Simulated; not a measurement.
**The black arsenene monolayer under a gate**

How does the black arsenene monolayer take up charge from its gate?

Calculated with an electronic-structure code; plane-wave DFT, PBE-D3(BJ), built-in PAW.

## (1) Set-up

The cell holds 4 atoms: 4 As. Cell: a = 4.750 Å, b = 3.680 Å, c = 35.980 Å, α = 90.0°, β = 90.0°, γ = 90.0°. Vacuum lies along c.

## (2) Relaxation

The starting cell is a guess, so the in-plane lattice and the atoms are relaxed first, with the slab cut off from its images along the normal.

The input, input.yaml:

```yaml
crystal:
  lattice:
    - [4.75, 0.0, 0.0]
    - [0.0, 3.68, 0.0]
    - [0.0, 0.0, 35.98]
  atoms:
    - { symbol: As, position: [0.09, 0.0, 0.4655364091] }
    - { symbol: As, position: [0.41, 0.5, 0.468315731] }
    - { symbol: As, position: [0.91, 0.0, 0.5344635909] }
    - { symbol: As, position: [0.59, 0.5, 0.531684269] }
  periodic: [true, true, false]
kpoints:
  mp_grid: { grid: [8, 8, 1] }
hamiltonian:
  xc: pbe
  dispersion: d3bj
scf:
  occupations: { method: fermi_dirac, width: 0.05 }
  convergence: { dr2_threshold: 1.0e-09 }
relax:
  f_tol: 0.004
  max_steps: 90
  cell: {}
output:
  write_potential: true
  write_density: true
  volumetric_format: npy
```

Run with:

```bash
$ dft run input.yaml --threads 4 --pin off --max-ram 16384MiB --backend cpu --events-out ev --progress --plain --runs-dir out
```

Numbers of over 12 decimals in the logs are rounded to 6 here.

Output:

```text
Warning: relax.cell: scf.convergence.dr2_threshold = 1e-9 eV is looser than the 2.56821170234e-10 eV advised for a relaxation that steers and ends on the stress (1e-10 eV for each atom of the cell: 4, times the square of relax.cell.stress_2d_tol = 0.05 N/m over 12.5 Å (the atoms' height at the walk's start and 5 Å past either face), 4.006e-2 GPa, over a crystal's default 0.05). What an SCF threshold leaves in a stress goes as its square root, and in the free energy as the threshold itself, and one threshold admits the most on a small cell: [figures from the program's tests cut] Set scf.convergence.dr2_threshold to 2.56821170234e-10 eV or tighter. [rest of the remark cut]
Engine: dft, x86_64-unknown-linux-gnu
Pseudopotentials: kind: paw
Pseudopotential: As, paw, valence charge 15, recommended cutoff 420 eV (normal), As.paw
Functional definition: PBE
  parameter kappa = 0.804
  parameter beta = 0.066725
  exchange = pbe_x(kappa = kappa, mu = beta*pi^2/3)
  correlation = pbe_c(beta = beta)
Crystal: 4 atoms, lattice volume = 628.930 Å³
Basis set: ecut = 420 eV, 12215 PW (Γ), exchange–correlation on 64×50×486 points (8 copies of the dense FFT grid, shifted against one another)
Bands: 36, of which v1, the nominal top of the filled ones, is band 30 counted from 1 (29 counted from 0)
Symmetry: 4 space group operations
Space group: P2/m (ITA 10), of the structure as read, at distance tolerance 8.6e-5 Å
k-points: 25 of 64
Non-local potential: As, projectors of the file, l = 0: 2, l = 1: 2, l = 2: 3, l = 3: 1
PAW form: soft (Blöchl's): semilocal exchange-correlation on the pseudo side does not see the compensation charge
PAW one-centre angular grid: As, 590 points (default); XC on 64 Gauss nodes
Initial density: superposition of atomic densities (neutral atoms: chi_scale 0, normalization atom), corrected by the library's trained network
Initial wavefunctions: pseudopotential atomic-orbital guess
Functional: x = pbe(κ = 0.804, μ = 0.219515), c = pbe(β = 0.066725)
SCF iter   1: F=—  HF=-19425.020503 eV  |F-HF|=—  |Δ(HF+E_count)|=         —  Δρ=9.18e-4  dr2=1.22e-2  ethr=1.77e-3  ⟨swp⟩=10.0  Hψ=4436  notcnv=0
preconditioner: auto → Resta (q_TF=auto, 1.844 Å⁻¹)  ε∞=1.5  [insulator: Δε(μ)=0.340 eV  Ē_g=9.095 eV  σ=0.050 eV  W_gap=0.94  n_scr=64 (ndim 8)  ℏωp=6.6 eV  f_vac=0.817  D(μ)=0.05/eV (n_scr^D=0)  ε∞_Penn≈1.5  vacuum switching on, ρ_ref=6.0e-3 e/Å³]
SCF iter   2: F=—  HF=-19425.016104 eV  |F-HF|=—  |Δ(HF+E_count)|=   4.40e-3  Δρ=3.95e-4  dr2=8.99e-4  ethr=2.03e-5  ⟨swp⟩=4.2  Hψ=2492  notcnv=0  defer=22
SCF iter   3: F=—  HF=-19425.016705 eV  |F-HF|=—  |Δ(HF+E_count)|=   6.01e-4  Δρ=1.89e-4  dr2=1.58e-4  ethr=1.50e-6  ⟨swp⟩=3.3  Hψ=1285  notcnv=0  defer=22
SCF iter   4: F=—  HF=-19425.017040 eV  |F-HF|=—  |Δ(HF+E_count)|=   3.35e-4  Δρ=5.14e-5  dr2=1.26e-5  ethr=2.64e-7  ⟨swp⟩=2.9  Hψ=1277  notcnv=0  defer=22
SCF iter   5: F=—  HF=-19425.017091 eV  |F-HF|=—  |Δ(HF+E_count)|=   5.08e-5  Δρ=8.94e-6  dr2=4.40e-7  ethr=2.09e-8  ⟨swp⟩=3.0  Hψ=1372  notcnv=0  defer=22
SCF iter   6: F=—  HF=-19425.017113 eV  |F-HF|=—  |Δ(HF+E_count)|=   2.22e-5  Δρ=1.90e-6  dr2=3.93e-8  ethr=7.33e-10  ⟨swp⟩=3.6  Hψ=1933  notcnv=0  defer=22
SCF iter   7: F=—  HF=-19425.017113 eV  |F-HF|=—  |Δ(HF+E_count)|=   1.35e-8  Δρ=7.60e-7  dr2=7.53e-9  ethr=6.55e-11  ⟨swp⟩=3.0  Hψ=1716  notcnv=0  defer=22
SCF iter   8: F=-19425.017113 eV  HF=-19425.017113 eV  |F-HF|=2.74e-9  |Δ(HF+E_count)|=   9.34e-9  Δρ=1.99e-7  dr2=2.06e-10  ethr=1.67e-12  ⟨swp⟩=9.1  Hψ=6990  notcnv=0
SCF 1 converged in 8 iterations: F = -19425.017113 eV  dr2 = 2.06e-10
  greatest PAW one-centre occupation: 0.999 electrons in one spin orbital (limit 2), on the As atom at site 2 (counted from 0), in its partial waves of l = 2
relax step   1: F+E_penalty+E_count = -19425.01711324 eV  Δ(F+E_penalty+E_count) = +0.000e0 eV  max|allowed force component| = 1.609e0 eV/Å  Δτ_max = 0.0000 Å  P = +2.354 N/m  Ω = 628.930 Å³  fix = [c, alpha, beta]  reactions: c +0.000 N/m; beta +0.000 N/m/rad  (8 SCF iters, accepted)
Crystal: 4 atoms, lattice volume = 610.194 Å³
Basis set: ecut = 420 eV, 11801 PW (Γ), exchange–correlation on 64×50×486 points (8 copies of the dense FFT grid, shifted against one another)
Initial density: handed on by an earlier stage of this run
Initial wavefunctions: those handed on with the density
iter 1 solved again at ethr=1.77e-4 eV; its pass at ethr=3.10e-3 eV (dr2=1.06e-1 eV) is discarded
SCF iter   1: F=—  HF=-19425.328144 eV  |F-HF|=—  |Δ(HF+E_count)|=         —  Δρ=4.42e-3  dr2=1.09e-1  ethr=1.77e-4  ⟨swp⟩=2.2  Hψ=5437  notcnv=0
preconditioner: auto → Resta (q_TF=auto, 1.854 Å⁻¹)  ε∞=1.6  [insulator: Δε(μ)=0.606 eV  Ē_g=8.885 eV  σ=0.050 eV  W_gap=1.00  n_scr=64 (ndim 8)  ℏωp=6.7 eV  f_vac=0.815  D(μ)=0.01/eV (n_scr^D=0)  ε∞_Penn≈1.6  vacuum switching on, ρ_ref=5.7e-3 e/Å³]
SCF iter   2: F=—  HF=-19425.306510 eV  |F-HF|=—  |Δ(HF+E_count)|=   2.16e-2  Δρ=2.07e-3  dr2=1.60e-2  ethr=1.77e-4  ⟨swp⟩=3.8  Hψ=1536  notcnv=0  defer=1
SCF iter   3: F=—  HF=-19425.305927 eV  |F-HF|=—  |Δ(HF+E_count)|=   5.83e-4  Δρ=9.91e-4  dr2=3.52e-3  ethr=2.67e-5  ⟨swp⟩=3.2  Hψ=1980  notcnv=0  defer=5
SCF iter   4: F=—  HF=-19425.306199 eV  |F-HF|=—  |Δ(HF+E_count)|=   2.72e-4  Δρ=1.99e-4  dr2=1.84e-4  ethr=5.87e-6  ⟨swp⟩=3.7  Hψ=1957  notcnv=0  defer=5
SCF iter   5: F=—  HF=-19425.306227 eV  |F-HF|=—  |Δ(HF+E_count)|=   2.73e-5  Δρ=2.97e-5  dr2=5.76e-6  ethr=3.07e-7  ⟨swp⟩=3.4  Hψ=1690  notcnv=0  defer=5
SCF iter   6: F=—  HF=-19425.306234 eV  |F-HF|=—  |Δ(HF+E_count)|=   7.04e-6  Δρ=9.49e-6  dr2=9.22e-7  ethr=9.59e-9  ⟨swp⟩=3.7  Hψ=2007  notcnv=0  defer=5
SCF iter   7: F=—  HF=-19425.306234 eV  |F-HF|=—  |Δ(HF+E_count)|=   6.54e-9  Δρ=2.87e-6  dr2=4.82e-8  ethr=1.54e-9  ⟨swp⟩=3.9  Hψ=1910  notcnv=0  defer=5
SCF iter   8: F=—  HF=-19425.306234 eV  |F-HF|=—  |Δ(HF+E_count)|=   4.10e-8  Δρ=7.28e-7  dr2=3.65e-9  ethr=8.03e-11  ⟨swp⟩=4.0  Hψ=1960  notcnv=0  defer=5
SCF iter   9: F=-19425.306234 eV  HF=-19425.306234 eV  |F-HF|=1.96e-10  |Δ(HF+E_count)|=   1.33e-9  Δρ=1.76e-7  dr2=2.19e-10  ethr=1.67e-12  ⟨swp⟩=10.7  Hψ=6145  notcnv=0
SCF 2 converged in 9 iterations: F = -19425.306234 eV  dr2 = 2.19e-10
  greatest PAW one-centre occupation: 0.999 electrons in one spin orbital (limit 2), on the As atom at site 3 (counted from 0), in its partial waves of l = 2
relax step   2: F+E_penalty+E_count = -19425.30623382 eV  Δ(F+E_penalty+E_count) = -2.891e-1 eV  max|allowed force component| = 5.511e-1 eV/Å  Δτ_max = 0.1945 Å  P = +0.042 N/m  Ω = 610.194 Å³  energy of the carried Pulay correction = +3.827e-4 eV  fix = [c, alpha, beta]  reactions: c +0.000 N/m; beta +0.000 N/m/rad  (9 SCF iters, accepted)
Crystal: 4 atoms, lattice volume = 593.425 Å³
Basis set: ecut = 420 eV, 11611 PW (Γ), exchange–correlation on 64×50×486 points (8 copies of the dense FFT grid, shifted against one another)
iter 1 solved again at ethr=5.19e-5 eV; its pass at ethr=3.10e-3 eV (dr2=3.11e-2 eV) is discarded
SCF iter   1: F=—  HF=-19425.393917 eV  |F-HF|=—  |Δ(HF+E_count)|=         —  Δρ=2.52e-3  dr2=3.19e-2  ethr=5.19e-5  ⟨swp⟩=2.5  Hψ=5685  notcnv=0
preconditioner: auto → Resta (q_TF=auto, 1.862 Å⁻¹)  ε∞=1.6  [insulator: Δε(μ)=0.318 eV  Ē_g=8.958 eV  σ=0.050 eV  W_gap=0.92  n_scr=68 (ndim 8)  ℏωp=6.8 eV  f_vac=0.815  D(μ)=0.07/eV (n_scr^D=0)  ε∞_Penn≈1.6  vacuum switching on, ρ_ref=5.8e-3 e/Å³]
SCF iter   2: F=—  HF=-19425.387471 eV  |F-HF|=—  |Δ(HF+E_count)|=   6.45e-3  Δρ=1.22e-3  dr2=4.78e-3  ethr=5.19e-5  ⟨swp⟩=2.6  Hψ=1261  notcnv=0
SCF iter   3: F=—  HF=-19425.387710 eV  |F-HF|=—  |Δ(HF+E_count)|=   2.39e-4  Δρ=4.29e-4  dr2=8.00e-4  ethr=7.96e-6  ⟨swp⟩=3.9  Hψ=1974  notcnv=0
SCF iter   4: F=—  HF=-19425.387692 eV  |F-HF|=—  |Δ(HF+E_count)|=   1.83e-5  Δρ=1.18e-4  dr2=5.34e-5  ethr=1.33e-6  ⟨swp⟩=3.6  Hψ=1881  notcnv=0
SCF iter   5: F=—  HF=-19425.387715 eV  |F-HF|=—  |Δ(HF+E_count)|=   2.26e-5  Δρ=1.78e-5  dr2=3.35e-6  ethr=8.89e-8  ⟨swp⟩=3.5  Hψ=1933  notcnv=0
SCF iter   6: F=—  HF=-19425.387735 eV  |F-HF|=—  |Δ(HF+E_count)|=   2.05e-5  Δρ=7.02e-6  dr2=2.76e-7  ethr=5.59e-9  ⟨swp⟩=3.9  Hψ=1952  notcnv=0
SCF iter   7: F=—  HF=-19425.387735 eV  |F-HF|=—  |Δ(HF+E_count)|=   1.08e-7  Δρ=2.00e-6  dr2=1.74e-8  ethr=4.61e-10  ⟨swp⟩=3.0  Hψ=1291  notcnv=0
SCF iter   8: F=-19425.387735 eV  HF=-19425.387735 eV  |F-HF|=1.56e-10  |Δ(HF+E_count)|=   1.77e-8  Δρ=3.78e-7  dr2=8.49e-10  ethr=1.67e-12  ⟨swp⟩=9.4  Hψ=7061  notcnv=0
SCF 3 converged in 8 iterations: F = -19425.387735 eV  dr2 = 8.49e-10
relax step   3: F+E_penalty+E_count = -19425.38773535 eV  Δ(F+E_penalty+E_count) = -8.150e-2 eV  max|allowed force component| = 4.721e-2 eV/Å  Δτ_max = 0.0988 Å  P = +0.450 N/m  Ω = 593.425 Å³  energy of the carried Pulay correction = +7.352e-4 eV  fix = [c, alpha, beta]  reactions: c +0.000 N/m; beta -0.000 N/m/rad  (8 SCF iters, accepted)
[...]
relax step   4: F+E_penalty+E_count = -19425.39073397 eV  Δ(F+E_penalty+E_count) = -2.999e-3 eV  max|allowed force component| = 1.713e-2 eV/Å  Δτ_max = 0.0115 Å  P = +0.131 N/m  Ω = 599.075 Å³  energy of the carried Pulay correction = +6.153e-4 eV  fix = [c, alpha, beta]  reactions: c -0.000 N/m; beta -0.000 N/m/rad  (7 SCF iters, accepted)
[...]
relax step   5: F+E_penalty+E_count = -19425.39097901 eV  Δ(F+E_penalty+E_count) = -2.450e-4 eV  max|allowed force component| = 6.143e-3 eV/Å  Δτ_max = 0.0020 Å  P = +0.009 N/m  Ω = 600.313 Å³  energy of the carried Pulay correction = +5.892e-4 eV  fix = [c, alpha, beta]  reactions: c +0.000 N/m; beta +0.000 N/m/rad  (6 SCF iters, accepted)
[...]
relax step   6: F+E_penalty+E_count = -19425.39099059 eV  Δ(F+E_penalty+E_count) = -1.158e-5 eV  max|allowed force component| = 1.620e-3 eV/Å  Δτ_max = 0.0008 Å  P = -0.002 N/m  Ω = 600.297 Å³  energy of the carried Pulay correction = +5.896e-4 eV  fix = [c, alpha, beta]  reactions: c +0.000 N/m; beta +0.000 N/m/rad  (5 SCF iters, accepted)
Initial wavefunctions: pseudopotential atomic-orbital guess (no wavefunctions were taken with the density)
iter 1 solved again at ethr=2.73e-7 eV; its pass at ethr=3.10e-3 eV (dr2=1.64e-4 eV) is discarded
SCF iter   1: F=—  HF=-19425.390454 eV  |F-HF|=—  |Δ(HF+E_count)|=         —  Δρ=1.22e-5  dr2=2.26e-7  ethr=2.73e-7  ⟨swp⟩=5.6  Hψ=7762  notcnv=0
preconditioner: auto → Resta (q_TF=auto, 1.859 Å⁻¹)  ε∞=1.6  [insulator: Δε(μ)=0.389 eV  Ē_g=8.915 eV  σ=0.050 eV  W_gap=0.96  n_scr=68 (ndim 8)  ℏωp=6.8 eV  f_vac=0.816  D(μ)=0.04/eV (n_scr^D=0)  ε∞_Penn≈1.6  vacuum switching on, ρ_ref=5.8e-3 e/Å³]
SCF iter   2: F=—  HF=-19425.390493 eV  |F-HF|=—  |Δ(HF+E_count)|=   3.84e-5  Δρ=7.10e-6  dr2=9.66e-8  ethr=3.76e-10  ⟨swp⟩=4.3  Hψ=2338  notcnv=0
SCF iter   3: F=—  HF=-19425.390497 eV  |F-HF|=—  |Δ(HF+E_count)|=   4.18e-6  Δρ=2.24e-6  dr2=8.85e-9  ethr=1.61e-10  ⟨swp⟩=2.2  Hψ=1197  notcnv=0
SCF iter   4: F=-19425.390498 eV  HF=-19425.390498 eV  |F-HF|=9.78e-9  |Δ(HF+E_count)|=   9.49e-7  Δρ=2.85e-7  dr2=6.26e-10  ethr=1.67e-12  ⟨swp⟩=14.6  Hψ=8127  notcnv=0
SCF 7 converged in 4 iterations: F = -19425.390498 eV  dr2 = 6.26e-10
relax step   7: F+E_penalty+E_count = -19425.39049775 eV  Δ(F+E_penalty+E_count) = +4.928e-4 eV  max|allowed force component| = 1.584e-3 eV/Å  Δτ_max = 0.0000 Å  P = -0.003 N/m  Ω = 600.297 Å³  fix = [c, alpha, beta]  reactions: c +0.000 N/m; beta +0.000 N/m/rad  stress off target by 6.72e-3 N/m on what of the cell is left free  SCF on the basis re-selected at this cell (its energy is not comparable with the rows above)  (4 SCF iters)
basis re-selected at this cell: Δ(F+E_penalty+E_count) = +4.928e-4 eV, ΔP = -0.002 N/m vs the last step (what re-selecting the basis moved, of the pressure what is left beyond the Pulay correction that the steps carried, after the strain that the cell walked since its last selection, with what the two solves' SCF thresholds leave and, on support functions, any second-order correction that the steps lacked; it is no m [...]
SCF converged after 4 iterations
Free energy (F): -19425.390498 eV
Harris-Foulkes:  -19425.390498 eV  (|F-HF|=9.78e-9)
Internal energy: -19425.389972 eV  (E = F + TS)
E sigma→0 (E₀):  -19425.390235 eV
Entropy (-TS):   -0.000525 eV (-0.131 meV/atom)
Fermi energy:    -3.992076 eV
--- Per-component energies (eV) ---
  E_band       = -1810.571879
  E_kinetic    = 409.273311
  E_local      = -153774.959864  (includes V_loc(G=0)·N_el)
  E_nonlocal   = -2682.716020
  E_hartree    = 76810.831625
  E_xc         = -315.946890
  E_vxc        = -315.388154  (∫ρ·V_xc dr)
  E_paw        = -7338.606138  (= ΣΔE_a)
  E_vpaw       = 931.558607  (= ΣTr[D̂ρ^β])
  E_aug_tail   = 0.000029  (compensation charges beyond the density's cutoff)
  E_ewald      = 67467.762387
  E_disp       = -1.028414  (pairwise vdW)
  E_smearing   = -0.000525  (= −TS)
  E_closure    = 0.000000  (closes the sum)
  Σ components = -19425.390498   (vs F -19425.390498, Δ=0.00e0)
--- Forces (eV/Å), atoms counted from 1 ---
  atom   1  As    -0.00053589    -0.00000000     0.00158431
  atom   2  As    -0.00077357     0.00000000     0.00158407
  atom   3  As     0.00053589     0.00000000    -0.00158431
  atom   4  As     0.00077357    -0.00000000    -0.00158407
  max |Σ_I F_I| component: 2.17e-19 eV/Å
--- 2D stress c σ (N/m, compression-positive) ---
       -0.006720      -0.000000      -0.000000
       -0.000000      -0.000204      -0.000000
       -0.000000      -0.000000      -0.000000
  P = ½ c Tr σ = -0.0035 N/m
--- Band table (eV; the first three rows and the last of 25) ---
  k-point 0: bands = [... 26 lower, -7.4352, -6.2425, -5.7720, -4.5250, -3.8089, -2.3884, -1.8129, -1.1069, ... 2 higher]
  k-point 1: bands = [... 26 lower, -7.8321, -6.1731, -6.1395, -4.6663, -3.6614, -1.9175, -1.4351, -1.3480, ... 2 higher]
  k-point 2: bands = [... 26 lower, -7.8176, -6.5403, -5.9444, -5.1157, -3.2329, -3.1748, -1.8384, -1.2214, ... 2 higher]
  k-point 24: bands = [... 26 lower, -8.4988, -8.4983, -6.0711, -6.0701, -1.8190, -1.8176, 0.2990, 0.2992, ... 2 higher]
  the weakly bound empty levels are not read free of the cell's end (no_gap_told)
--- Relaxed structure (6 steps of the walk, 6 accepted, 1 SCFs on fresh bases) ---
  F+E_penalty+E_count = -19425.39049775 eV   max|allowed force component| = 1.584e-3 eV/Å   (the final SCF, on the basis selected at the relaxed cell)
  cell:  # Å, volume = 600.2972 Å³
    - [4.512235, 0.0, 0]
    - [0.0, 3.697545, 0.0]
    - [0, 0.0, 35.98]
  atoms:
    - { symbol: As, position: [0.062836, 0.0, 0.466582] }
    - { symbol: As, position: [0.437250, 0.5, 0.466582] }
    - { symbol: As, position: [0.937164, 0.0, 0.533418] }
    - { symbol: As, position: [0.562750, 0.5, 0.533418] }
```

It took 77 s on 4 threads of Intel Xeon Platinum 8488C (Sapphire Rapids), shared host; peak memory 1.2 GiB; 3.8 min of CPU time.

Relaxation path:

| step | energy less that of the first step (eV) | largest force component (eV/Å) | volume (Å³) |
| --- | --- | --- | --- |
| 1 | 0.0000 | 1.6093 | 628.93 |
| 2 | -0.2891 | 0.5511 | 610.19 |
| 3 | -0.3706 | 0.0472 | 593.42 |
| 4 | -0.3736 | 0.0171 | 599.07 |
| 5 | -0.3739 | 0.0061 | 600.31 |
| 6 | -0.3739 | 0.0016 | 600.30 |
| 7* | -0.3734 | 0.0016 | 600.30 |

Relaxation steps marked * repeat the geometry before them on a plane-wave basis chosen anew for their cell, so energy and pressure can jump there.

Forces are held to the 4 operations that the run works with; a distortion that breaks them can't arise in this run.

| cell as run | before | after | change |
| --- | --- | --- | --- |
| a (Å) | 4.750 | 4.512 | -5.0 % |
| b (Å) | 3.680 | 3.698 | +0.5 % |

The atoms that moved most (Å, along periodic axes as changes of fractional coordinates times the final cell, across vacuum about the mean position):

| atom | dx | dy | dz | length |
| --- | --- | --- | --- | --- |
| As4 | -0.123 | 0.000 | 0.062 | 0.138 |
| As2 | 0.123 | 0.000 | -0.062 | 0.138 |
| As3 | 0.123 | 0.000 | -0.038 | 0.128 |
| As1 | -0.123 | 0.000 | 0.038 | 0.128 |

Numbers from this step:

```
energy at zero smearing : -19425.3902 eV
```

The lattice constant a goes from 4.750 to 4.512 Å.

(Continued in part 2 of 4.)

[Logs are printed without paths, hosts, clocks, repeated set-up lines and the standing remarks that a program may print on its own settings, such as how far it seeks lower states.]

[Hosts, paths, dates, database ids (printed as entryN), source tags and the programs' standing remarks are cut or masked in the printed files.]

[Maps of the electrostatic potential energy from the program leave out the sawtooth potential of an applied field or a dipole correction, so their vacuum need not be flat; planar profiles and work functions include it.]
